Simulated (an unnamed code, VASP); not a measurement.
YN in VASP and in the unnamed code

```
CELL_PARAMETERS angstrom
-0.09587 2.53785 2.53785
2.53785 -0.09587 2.53785
2.53785 2.53785 -0.09587
ATOMIC_POSITIONS crystal
Y 0.99641 0.99641 0.99641
N 0.25359 0.25359 0.25359
```

Change from the starting cell: shear_111 strain -5.5%.

Alike in both runs: task single point; functional r2SCAN; k mesh 8 × 8 × 8; no spin polarisation.

|  | VASP | unnamed code |
| --- | --- | --- |
| version | VASP 6.6.1 | unnamed code |
| potentials or method | VASP PAW PBE potentials, release 64 (Y_sv, N) | plane waves, PAW |
| plane-wave cutoff (eV) | 520 | 500 |
| occupations | gaussian, width 0.01 eV | fixed |
| valence electrons in the cell | 16 | 16 |

```csv
,VASP,unnamed code,unnamed code less VASP
gap on the k mesh at the Fermi level (eV),2.60,2.61,+0.006
pressure (GPa),7.1,7.1,0.00
largest component of the traceless stress (GPa),1.72,1.70,-0.023
rms of the force components (eV/Å),0.007,0.003,-0.0035
```

Atom by atom the forces differ by 0.003 eV/Å (rms over components).

Caveats: the PAW data sets were made with another functional, which shifts forces and pressure a little (VASP). A k mesh can miss the band edges.

How long it took:

|  | VASP | unnamed code |
| --- | --- | --- |
| wall time | not given | 4 s |
| run on | 1 core | 4 threads |
| processor | Intel Xeon 6975P-C (Granite Rapids) | not recorded |
| launch command | `mpirun -np 1 vasp_std > vasp.out` | `dft run input.yaml --threads 4 --pin off --max-ram 3686MiB --backend cpu --events-out ev --progress --plain --runs-dir out` |

Each run was timed once on a host shared with other jobs, which can slow it. A run may also have computed things that aren't shown. The unnamed code was a development build. These times show the scale of the cost.
